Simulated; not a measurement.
Elements on the sites of an ideal wurtzite lattice, at a guessed lattice constant:

```
CELL_PARAMETERS angstrom
0.00000 0.00000 7.34644
0.00000 7.85457 0.00000
-11.33710 -3.92729 0.00000
ATOMIC_POSITIONS crystal
Mg 0.00000 0.73333 0.80000
Mg 0.00000 0.13333 0.60000
Mg 0.00000 0.33333 0.00000
Mg 0.00000 0.93333 0.20000
Mg 0.50000 0.26667 0.20000
Mg 0.50000 0.86667 0.40000
Mg 0.50000 0.06667 0.80000
Zn 0.50000 0.66667 0.00000
Cd 0.00000 0.53333 0.40000
Cd 0.50000 0.46667 0.60000
Te 0.37800 0.73333 0.80000
Te 0.37800 0.53333 0.40000
Te 0.37800 0.13333 0.60000
Te 0.37800 0.33333 0.00000
Te 0.37800 0.93333 0.20000
Te 0.87800 0.46667 0.60000
Te 0.87800 0.26667 0.20000
Te 0.87800 0.86667 0.40000
Te 0.87800 0.06667 0.80000
Te 0.87800 0.66667 0.00000
```

Cell and atoms were relaxed without symmetry on coarser meshes and computed once more. The calculation used DFT PBE, scalar-relativistic, plane waves, PAW.

Cutoff 420 eV; k points 3×3×2 on the computed 20-atom cell (Γ-centred); Gaussian smearing, width 0.02 eV; no spin polarisation.

The relaxation ran on 2×2×1 (shifted) and then 3×3×2 k points with a smearing of 0.1 eV, from sites shaken by 0.02 Å.

What does the relaxation give?

A volume of 34.28 Å³/atom and a gap on the mesh of 1.81 eV. It lies 0.75 eV/atom below the elements' standard states (static lattices, no corrections for gases). The atoms leave their sites by 0.07 Å (root mean square) and 0.14 Å at most, and the cell stretches by up to 1.0 % at fixed volume.

```
Mg Zn Cd Te
1.0
     0.00188    0.00147    7.50903
    -0.05127    7.92775    0.00157
   -11.49328   -3.88987   -0.00368
Mg Zn Cd Te
7 1 2 10
Direct
  0.00105 0.73484 0.80545
  0.00201 0.13175 0.60087
  0.00114 0.33691 0.99875
  0.00196 0.92992 0.19663
  0.50151 0.26380 0.19431
  0.50166 0.86511 0.39494
  0.50205 0.06944 0.80292
  0.50133 0.66817 0.00076
  0.00352 0.53322 0.39898
  0.50171 0.46798 0.60559
  0.37808 0.73615 0.81139
  0.38438 0.52874 0.39651
  0.37679 0.12313 0.59848
  0.37831 0.34695 0.99784
  0.37876 0.92467 0.19026
  0.88322 0.46934 0.60539
  0.87691 0.26378 0.19648
  0.87661 0.87360 0.39952
  0.87753 0.06707 0.80167
  0.86067 0.66727 0.00183
```

Spin-orbit coupling is left out, which matters for the bands of heavy elements. An odd mesh misses points on the zone edge, so a gap read on it can be too wide.

Cost: 2 runs of about 7.9 core-minutes in all (earlier runs that led there not counted), on Arm Neoverse V1 (shared hosts).